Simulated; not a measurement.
Method: DFT PBE, scalar-relativistic, plane waves, PAW. Settings: cutoff 420 eV, Γ-centred meshes spaced at most about 0.3 Å⁻¹, and about 0.25 Å⁻¹ or finer for metals (2π included), Gaussian smearing. No spin polarisation.

All energies are static (0 K, no zero-point motion).

Question: Order these relaxed structures of ScAl2As3 by energy, lowest first, with the energy over the lowest of them.
A.

```cif
data_structure
_symmetry_space_group_name_H-M 'P3m1'
_symmetry_Int_Tables_number 156
_cell_length_a 3.9952
_cell_length_b 3.9952
_cell_length_c 10.1022
_cell_angle_alpha 90.000
_cell_angle_beta 90.000
_cell_angle_gamma 120.000
_cell_volume 139.64
loop_
_atom_site_label
_atom_site_type_symbol
_atom_site_symmetry_multiplicity
_atom_site_Wyckoff_symbol
_atom_site_fract_x
_atom_site_fract_y
_atom_site_fract_z
_atom_site_occupancy
Sc1 Sc 1 a 0.00000 0.00000 0.05988 1
Al1 Al 1 a 0.00000 0.00000 0.75228 1
Al2 Al 1 b 0.33333 0.66667 0.42377 1
As1 As 1 c 0.66667 0.33333 0.85925 1
As2 As 1 a 0.00000 0.00000 0.51071 1
As3 As 1 b 0.33333 0.66667 0.18411 1
```

B.

```cif
data_structure
_symmetry_space_group_name_H-M 'R-3m:H'
_symmetry_Int_Tables_number 166
_cell_length_a 5.8804
_cell_length_b 5.8804
_cell_length_c 12.1383
_cell_angle_alpha 90.000
_cell_angle_beta 90.000
_cell_angle_gamma 120.000
_cell_volume 363.49
loop_
_atom_site_label
_atom_site_type_symbol
_atom_site_symmetry_multiplicity
_atom_site_Wyckoff_symbol
_atom_site_fract_x
_atom_site_fract_y
_atom_site_fract_z
_atom_site_occupancy
Sc1 Sc 3 b 0.33333 0.66667 0.16667 1
Al1 Al 6 c 0.33333 0.66667 0.54512 1
As1 As 9 e 0.16667 0.33333 0.33333 1
```

Answer: A (0 meV/atom), B (519 meV/atom). Forms: A P3m1; B R-3m. Counting As atoms around Al and Sc (those within 1.25 times the shortest such distance or 1.15 times the sum of covalent radii; a plus sign parts nearer from farther groups; the shortest distance is added where it is long for a bond): A has Sc 3+3, Al 4; B has Sc 6, Al 9 from 3.1 Å. Both come from invented guesses.

Cells relaxed within their symmetry can be saddle points. Some candidate types were left out of the draw beforehand, so a known form may be missing.
